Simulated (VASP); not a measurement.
# CdSe: parallel tempering

CdSe, P6_3mc (no. 186), 32 atoms in the cell. PBE, parallel tempering; PAW potentials Cd, Se (PBE set).

Ensemble: parallel tempering; Forces from: machine-learned force field; Force field trained on: 24 atoms, 2x1x2 mesh; Temperatures (K): 400, 420, 441, 463; Steps between swap attempts: 20.

## Input

01/INCAR:
```
ML_LMLFF = .TRUE.
ML_MODE = run
ML_OUTBLOCK = 10
IBRION = 0
ISYM = 0
ISIF = 2
NSW = 20000
POTIM = 3.0
MDALGO = 3
LANGEVIN_GAMMA = 10 10
RANDOM_SEED = 54357 0 0
IMAGES = 4
LTEMPER = .TRUE.
NTEMPER = 20
TEBEG = 400
TEEND = 400
```

02/INCAR:
```
ML_LMLFF = .TRUE.
ML_MODE = run
ML_OUTBLOCK = 10
IBRION = 0
ISYM = 0
ISIF = 2
NSW = 20000
POTIM = 3.0
MDALGO = 3
LANGEVIN_GAMMA = 10 10
RANDOM_SEED = 54358 0 0
IMAGES = 4
LTEMPER = .TRUE.
NTEMPER = 20
TEBEG = 420
TEEND = 420
```

03/INCAR:
```
ML_LMLFF = .TRUE.
ML_MODE = run
ML_OUTBLOCK = 10
IBRION = 0
ISYM = 0
ISIF = 2
NSW = 20000
POTIM = 3.0
MDALGO = 3
LANGEVIN_GAMMA = 10 10
RANDOM_SEED = 54359 0 0
IMAGES = 4
LTEMPER = .TRUE.
NTEMPER = 20
TEBEG = 441
TEEND = 441
```

04/INCAR:
```
ML_LMLFF = .TRUE.
ML_MODE = run
ML_OUTBLOCK = 10
IBRION = 0
ISYM = 0
ISIF = 2
NSW = 20000
POTIM = 3.0
MDALGO = 3
LANGEVIN_GAMMA = 10 10
RANDOM_SEED = 54360 0 0
IMAGES = 4
LTEMPER = .TRUE.
NTEMPER = 20
TEBEG = 463
TEEND = 463
```

INCAR:
```
SYSTEM = CdSe
IBRION = 0 ; IMAGES = 4
ISIF = 2 ; ISYM = 0
LANGEVIN_GAMMA = 10 10 ; LTEMPER = .TRUE.
MDALGO = 3 ; ML_LMLFF = .TRUE.
ML_MODE = run ; ML_OUTBLOCK = 10
NSW = 20000 ; NTEMPER = 20
POTIM = 3.0 ; RANDOM_SEED = 54357 0 0
TEBEG = 400 ; TEEND = 400
```

KPOINTS:
```
k-points
0
Gamma
  1 1 1
```

01/POSCAR:
```
CdSe
1.0
    8.6000000000      0.0000000000      0.0000000000
    0.0000000000      7.4478184726      0.0000000000
    0.0000000000      0.0000000000     14.0400000000
Cd Se
16 16
Direct
    0.2500000000      0.1666666666      0.2500000000
    0.2500000000      0.1666666666      0.7500000000
    0.7500000000      0.1666666666      0.2500000000
    0.7500000000      0.1666666666      0.7500000000
    0.0000000000      0.6666666666      0.2500000000
    0.0000000000      0.6666666666      0.7500000000
    0.5000000000      0.6666666666      0.2500000000
    0.5000000000      0.6666666666      0.7500000000
    0.0000000000      0.3333333334      0.0000000000
    0.0000000000      0.3333333334      0.5000000000
    0.5000000000      0.3333333334      0.0000000000
    0.5000000000      0.3333333334      0.5000000000
    0.2500000000      0.8333333333      0.0000000000
    0.2500000000      0.8333333333      0.5000000000
    0.7500000000      0.8333333333      0.0000000000
    0.7500000000      0.8333333333      0.5000000000
    0.2500000000      0.1666666666      0.4425000000
    0.2500000000      0.1666666666      0.9425000000
    0.7500000000      0.1666666666      0.4425000000
    0.7500000000      0.1666666666      0.9425000000
    0.0000000000      0.6666666666      0.4425000000
    0.0000000000      0.6666666666      0.9425000000
    0.5000000000      0.6666666666      0.4425000000
    0.5000000000      0.6666666666      0.9425000000
    0.0000000000      0.3333333334      0.1925000000
    0.0000000000      0.3333333334      0.6925000000
    0.5000000000      0.3333333334      0.1925000000
    0.5000000000      0.3333333334      0.6925000000
    0.2500000000      0.8333333333      0.1925000000
    0.2500000000      0.8333333333      0.6925000000
    0.7500000000      0.8333333333      0.1925000000
    0.7500000000      0.8333333333      0.6925000000
```

02/POSCAR:
```
CdSe
1.0
    8.6000000000      0.0000000000      0.0000000000
    0.0000000000      7.4478184726      0.0000000000
    0.0000000000      0.0000000000     14.0400000000
Cd Se
16 16
Direct
    0.2500000000      0.1666666666      0.2500000000
    0.2500000000      0.1666666666      0.7500000000
    0.7500000000      0.1666666666      0.2500000000
    0.7500000000      0.1666666666      0.7500000000
    0.0000000000      0.6666666666      0.2500000000
    0.0000000000      0.6666666666      0.7500000000
    0.5000000000      0.6666666666      0.2500000000
    0.5000000000      0.6666666666      0.7500000000
    0.0000000000      0.3333333334      0.0000000000
    0.0000000000      0.3333333334      0.5000000000
    0.5000000000      0.3333333334      0.0000000000
    0.5000000000      0.3333333334      0.5000000000
    0.2500000000      0.8333333333      0.0000000000
    0.2500000000      0.8333333333      0.5000000000
    0.7500000000      0.8333333333      0.0000000000
    0.7500000000      0.8333333333      0.5000000000
    0.2500000000      0.1666666666      0.4425000000
    0.2500000000      0.1666666666      0.9425000000
    0.7500000000      0.1666666666      0.4425000000
    0.7500000000      0.1666666666      0.9425000000
    0.0000000000      0.6666666666      0.4425000000
    0.0000000000      0.6666666666      0.9425000000
    0.5000000000      0.6666666666      0.4425000000
    0.5000000000      0.6666666666      0.9425000000
    0.0000000000      0.3333333334      0.1925000000
    0.0000000000      0.3333333334      0.6925000000
    0.5000000000      0.3333333334      0.1925000000
    0.5000000000      0.3333333334      0.6925000000
    0.2500000000      0.8333333333      0.1925000000
    0.2500000000      0.8333333333      0.6925000000
    0.7500000000      0.8333333333      0.1925000000
    0.7500000000      0.8333333333      0.6925000000
```

03/POSCAR:
```
CdSe
1.0
    8.6000000000      0.0000000000      0.0000000000
    0.0000000000      7.4478184726      0.0000000000
    0.0000000000      0.0000000000     14.0400000000
Cd Se
16 16
Direct
    0.2500000000      0.1666666666      0.2500000000
    0.2500000000      0.1666666666      0.7500000000
    0.7500000000      0.1666666666      0.2500000000
    0.7500000000      0.1666666666      0.7500000000
    0.0000000000      0.6666666666      0.2500000000
    0.0000000000      0.6666666666      0.7500000000
    0.5000000000      0.6666666666      0.2500000000
    0.5000000000      0.6666666666      0.7500000000
    0.0000000000      0.3333333334      0.0000000000
    0.0000000000      0.3333333334      0.5000000000
    0.5000000000      0.3333333334      0.0000000000
    0.5000000000      0.3333333334      0.5000000000
    0.2500000000      0.8333333333      0.0000000000
    0.2500000000      0.8333333333      0.5000000000
    0.7500000000      0.8333333333      0.0000000000
    0.7500000000      0.8333333333      0.5000000000
    0.2500000000      0.1666666666      0.4425000000
    0.2500000000      0.1666666666      0.9425000000
    0.7500000000      0.1666666666      0.4425000000
    0.7500000000      0.1666666666      0.9425000000
    0.0000000000      0.6666666666      0.4425000000
    0.0000000000      0.6666666666      0.9425000000
    0.5000000000      0.6666666666      0.4425000000
    0.5000000000      0.6666666666      0.9425000000
    0.0000000000      0.3333333334      0.1925000000
    0.0000000000      0.3333333334      0.6925000000
    0.5000000000      0.3333333334      0.1925000000
    0.5000000000      0.3333333334      0.6925000000
    0.2500000000      0.8333333333      0.1925000000
    0.2500000000      0.8333333333      0.6925000000
    0.7500000000      0.8333333333      0.1925000000
    0.7500000000      0.8333333333      0.6925000000
```

04/POSCAR:
```
CdSe
1.0
    8.6000000000      0.0000000000      0.0000000000
    0.0000000000      7.4478184726      0.0000000000
    0.0000000000      0.0000000000     14.0400000000
Cd Se
16 16
Direct
    0.2500000000      0.1666666666      0.2500000000
    0.2500000000      0.1666666666      0.7500000000
    0.7500000000      0.1666666666      0.2500000000
    0.7500000000      0.1666666666      0.7500000000
    0.0000000000      0.6666666666      0.2500000000
    0.0000000000      0.6666666666      0.7500000000
    0.5000000000      0.6666666666      0.2500000000
    0.5000000000      0.6666666666      0.7500000000
    0.0000000000      0.3333333334      0.0000000000
    0.0000000000      0.3333333334      0.5000000000
    0.5000000000      0.3333333334      0.0000000000
    0.5000000000      0.3333333334      0.5000000000
    0.2500000000      0.8333333333      0.0000000000
    0.2500000000      0.8333333333      0.5000000000
    0.7500000000      0.8333333333      0.0000000000
    0.7500000000      0.8333333333      0.5000000000
    0.2500000000      0.1666666666      0.4425000000
    0.2500000000      0.1666666666      0.9425000000
    0.7500000000      0.1666666666      0.4425000000
    0.7500000000      0.1666666666      0.9425000000
    0.0000000000      0.6666666666      0.4425000000
    0.0000000000      0.6666666666      0.9425000000
    0.5000000000      0.6666666666      0.4425000000
    0.5000000000      0.6666666666      0.9425000000
    0.0000000000      0.3333333334      0.1925000000
    0.0000000000      0.3333333334      0.6925000000
    0.5000000000      0.3333333334      0.1925000000
    0.5000000000      0.3333333334      0.6925000000
    0.2500000000      0.8333333333      0.1925000000
    0.2500000000      0.8333333333      0.6925000000
    0.7500000000      0.8333333333      0.1925000000
    0.7500000000      0.8333333333      0.6925000000
```

Commands:
```
cat potpaw_PBE.64/Cd/POTCAR potpaw_PBE.64/Se/POTCAR > POTCAR
cp ../ML_FF ML_FF
cp ../ML_FF 01/ML_FF
cp ../ML_FF 02/ML_FF
cp ../ML_FF 03/ML_FF
cp ../ML_FF 04/ML_FF
mpirun -np 8 vasp_std > vasp.out
```

## Result

- Force error on the training data (eV/Å): 0.027
- Energy error on the training data (eV/atom): 0.0022

Mean potential energy by target temperature, over all images (they swap their temperatures):

| Target temperature (K) | Mean potential energy (eV/atom) |
|---|---|
| 400 | -2.6670 |
| 420 | -2.6644 |
| 441 | -2.6614 |
| 463 | -2.6584 |

01/OSZICAR:
```
10 T=   271. E= -.85196277E+02 F= -.86317147E+02 E0= -.86317147E+02  EK= 0.11209E+01 SP= 0.00E+00 SK= 0.00E+00
     20 T=   273. E= -.84792317E+02 F= -.85921846E+02 E0= -.85921846E+02  EK= 0.11295E+01 SP= 0.00E+00 SK= 0.00E+00
[... electronic steps left out from here on, one line in 133 kept ...]
     30 T=   345. E= -.84688592E+02 F= -.86115057E+02 E0= -.86115057E+02  EK= 0.14265E+01 SP= 0.00E+00 SK= 0.00E+00
   1460 T=   418. E= -.83108760E+02 F= -.84837659E+02 E0= -.84837659E+02  EK= 0.17289E+01 SP= 0.00E+00 SK= 0.00E+00
   2880 T=   405. E= -.83582097E+02 F= -.85257508E+02 E0= -.85257508E+02  EK= 0.16754E+01 SP= 0.00E+00 SK= 0.00E+00
   4310 T=   400. E= -.83732878E+02 F= -.85387024E+02 E0= -.85387024E+02  EK= 0.16541E+01 SP= 0.00E+00 SK= 0.00E+00
   5730 T=   387. E= -.83468468E+02 F= -.85069175E+02 E0= -.85069175E+02  EK= 0.16007E+01 SP= 0.00E+00 SK= 0.00E+00
   7160 T=   493. E= -.83033663E+02 F= -.85071244E+02 E0= -.85071244E+02  EK= 0.20376E+01 SP= 0.00E+00 SK= 0.00E+00
   8580 T=   408. E= -.83226866E+02 F= -.84914437E+02 E0= -.84914437E+02  EK= 0.16876E+01 SP= 0.00E+00 SK= 0.00E+00
  10010 T=   494. E= -.82565826E+02 F= -.84607367E+02 E0= -.84607367E+02  EK= 0.20415E+01 SP= 0.00E+00 SK= 0.00E+00
  11440 T=   448. E= -.83131496E+02 F= -.84985668E+02 E0= -.84985668E+02  EK= 0.18542E+01 SP= 0.00E+00 SK= 0.00E+00
  12860 T=   483. E= -.82723101E+02 F= -.84722155E+02 E0= -.84722155E+02  EK= 0.19991E+01 SP= 0.00E+00 SK= 0.00E+00
  14290 T=   342. E= -.84070253E+02 F= -.85483905E+02 E0= -.85483905E+02  EK= 0.14137E+01 SP= 0.00E+00 SK= 0.00E+00
  15710 T=   345. E= -.83915507E+02 F= -.85342774E+02 E0= -.85342774E+02  EK= 0.14273E+01 SP= 0.00E+00 SK= 0.00E+00
  17140 T=   370. E= -.83781135E+02 F= -.85311679E+02 E0= -.85311679E+02  EK= 0.15305E+01 SP= 0.00E+00 SK= 0.00E+00
  18560 T=   402. E= -.83606853E+02 F= -.85268230E+02 E0= -.85268230E+02  EK= 0.16614E+01 SP= 0.00E+00 SK= 0.00E+00
  19990 T=   375. E= -.83964392E+02 F= -.85514664E+02 E0= -.85514664E+02  EK= 0.15503E+01 SP= 0.00E+00 SK= 0.00E+00
  20000 T=   298. E= -.84018834E+02 F= -.85251604E+02 E0= -.85251604E+02  EK= 0.12328E+01 SP= 0.00E+00 SK= 0.00E+00
```

Limits: the forces come from a machine-learned force field (ML_FF) trained on 24 atoms, 2x1x2 mesh in a run that isn't shown, not from a calculation at each step.

VASP 6.6.1 took 34 s on 8 cores (Intel Xeon 6975P-C (Granite Rapids)), a shared host.
